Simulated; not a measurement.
# Equation of state of titanium, fcc

All numbers below come from DFT, PBE, plane waves (420 eV) with PAW, scalar-relativistic.

The cell is scaled uniformly from the relaxed one, with fractional coordinates and shape fixed. Energies are extrapolated to zero smearing, pressures are those at the given smearing. Magnetic state: non-magnetic.

```tsv
V (Å³/atom)	E − E₀ (meV/atom)	P (GPa)
15.294	101.1	17.14
15.989	42.1	10.40
16.684	9.8	4.77
17.379	0.0	0.06
18.074	8.9	-3.89
18.769	33.4	-7.18
19.464	71.1	-9.93
```

Fit a third-order Birch-Murnaghan equation.

V₀ = 17.38 Å³/atom, B₀ = 108 GPa, B₀′ = 3.5.

Time and hardware: 7 timed runs behind this (PBE equation of state) took 1.8 to 2.4 s of wall time each (median 2.3 s), on 2 threads of Arm Neoverse V2. The hosts were shared, and the program was a development build.
